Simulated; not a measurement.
**Relaxing an invented Sc2SiF2 structure**

Level of theory: DFT PBE, scalar-relativistic, plane waves, PAW. Cutoff 420 eV, Gaussian smearing, Γ-centred meshes. Cell and atoms relax first on a coarse mesh, the cell is then made exact in the group found at 0.06 to 0.08 Å, and last on a converged mesh; the steps can't lower the symmetry of their start. No spin polarisation.

This trial cell of Sc2SiF2 was written down by chemical analogy (R-3m, No. 166). Its size is a guess.

```xyz
5
Lattice="1.8250 1.0537 6.9000 -1.8250 1.0537 6.9000 0.0000 -2.1073 6.9000" Properties=species:S:1:pos:R:3 pbc="T T T"
Sc    0.0000    0.0000    8.5077
Sc    0.0000    0.0000   12.1923
Si    0.0000    0.0000    0.0000
F     0.0000    0.0000   16.4979
F     0.0000    0.0000    4.2021
```

The zero of energy is the elements' standard structures at the same level (F₂ as a molecule); no fitted shifts are applied.

Question: What does it relax into?

Answer: The symmetry stays R-3m (No. 166). The volume per atom grows by 12.9 %, from 15.9 to 18.0 Å³. The shortest distance goes from 2.37 Å (Sc–F) to 2.25 Å (Sc–F). The ratio c/a of the conventional cell changes by a factor of 1.36. Conventional cell: a = 3.432 Å, c = 26.428 Å. Around Sc lie 3 F at 2.25 Å and 3 Si at 2.64 Å; Si is surrounded by 6 Sc at 2.64 Å; around F lie 3 Sc at 2.25 Å.

```cif
data_structure
_symmetry_space_group_name_H-M 'R-3m:H'
_symmetry_Int_Tables_number 166
_cell_length_a 3.4324
_cell_length_b 3.4324
_cell_length_c 26.4279
_cell_angle_alpha 90.000
_cell_angle_beta 90.000
_cell_angle_gamma 120.000
_cell_volume 269.64
loop_
_atom_site_label
_atom_site_type_symbol
_atom_site_symmetry_multiplicity
_atom_site_Wyckoff_symbol
_atom_site_fract_x
_atom_site_fract_y
_atom_site_fract_z
_atom_site_occupancy
Sc1 Sc 6 c 0.66667 0.33333 0.73283 1
Si1 Si 3 a 0.00000 0.00000 0.00000 1
F1 F 6 c 0.00000 0.00000 0.77330 1
```

Question: How does it come out in energy, and is it a metal?

Answer:

* Energy over the elements: −2.20 eV/atom
* Gap on the 12×12×12 mesh of the 5-atom cell: 0 eV (a metal)

The last run used Gaussian smearing of 0.10 eV. Weakly bound directions are ill-defined at this level, which has no dispersion term. Symmetry constrained the relaxation, so the result can be a saddle point. Another cell of the same search, in Immm, lies 75 meV/atom lower, so this cell isn't the stable form at this level.

Wall times with 5 atoms in the input, where recorded: PBE single point (2 runs), 16 s each; PBE cell relaxation (3 runs), 20 s to 5.5 min each. They ran on one thread of Arm Neoverse V2. Launch command: `dft run input.yaml --threads 1 --pin off --max-ram 2560MiB --backend cpu --events-out ev --progress --plain --runs-dir out`. Each time covers all that its run computed. The hosts were shared with other jobs. The program was a development build.
